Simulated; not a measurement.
Theory: DFT PBE, scalar-relativistic, plane waves, PAW. Settings: cutoff 420 eV, Γ-centred meshes spaced at most about 0.3 Å⁻¹, and about 0.25 Å⁻¹ or finer for metals (2π included), Gaussian smearing. No spin polarisation.

All energies are static (0 K, no zero-point motion).

Two relaxed structures of Sb2TeO4:

A.

```cif
data_structure
_symmetry_space_group_name_H-M 'R32:H'
_symmetry_Int_Tables_number 155
_cell_length_a 6.6423
_cell_length_b 6.6423
_cell_length_c 11.7141
_cell_angle_alpha 90.000
_cell_angle_beta 90.000
_cell_angle_gamma 120.000
_cell_volume 447.58
loop_
_atom_site_label
_atom_site_type_symbol
_atom_site_symmetry_multiplicity
_atom_site_Wyckoff_symbol
_atom_site_fract_x
_atom_site_fract_y
_atom_site_fract_z
_atom_site_occupancy
Sb1 Sb 6 c 0.33333 0.66667 0.33375 1
Te1 Te 3 a 0.00000 0.00000 0.00000 1
O1 O 3 b 0.33333 0.66667 0.16667 1
O2 O 9 d 0.00134 0.33333 0.33333 1
```

B.

```cif
data_structure
_symmetry_space_group_name_H-M 'C2/m'
_symmetry_Int_Tables_number 12
_cell_length_a 9.2259
_cell_length_b 3.9406
_cell_length_c 7.9229
_cell_angle_alpha 90.000
_cell_angle_beta 109.999
_cell_angle_gamma 90.000
_cell_volume 270.67
loop_
_atom_site_label
_atom_site_type_symbol
_atom_site_symmetry_multiplicity
_atom_site_Wyckoff_symbol
_atom_site_fract_x
_atom_site_fract_y
_atom_site_fract_z
_atom_site_occupancy
Sb1 Sb 4 i 0.78831 0.00000 0.34247 1
Te1 Te 2 a 0.00000 0.00000 0.00000 1
O1 O 4 i 0.76403 0.00000 0.59694 1
O2 O 4 i 0.56816 0.00000 0.17689 1
```

Question: Which would you expect to be lower, and how large is the difference?

Answer: B is lower, by 189 meV/atom. A has space group R32 (No. 155), 21.3 Å³/atom and a gap of 0.44 eV on its mesh; B has space group C2/m (No. 12), 19.3 Å³/atom and no gap. Counting O atoms around Sb and Te (those within 1.25 times the shortest such distance or 1.15 times the sum of covalent radii, 1.27 where that leaves under three; a plus sign parts nearer from farther groups), A has Sb 1+3, Te 3 and B has Sb 4, Te 4. Both come from invented guesses. The lowest form computed isn't among them: it has space group C2/m (No. 12), 19.1 Å³/atom and lies 12 meV/atom below the best shown.

Weakly bound directions are ill-defined at this level, which has no dispersion term (C2/m), and this can change margins and order among such cells. These runs have no spin–orbit coupling, which can matter for Sb and Te. Kohn–Sham gaps at this level usually fall short of measured ones. The missing spin–orbit coupling can work the other way here. The zero gap of C2/m may come from the functional, which often closes small gaps. Cells relaxed within their symmetry can be saddle points. Some structure types and database cells were kept out of the candidates from the start, so a known form may be missing.
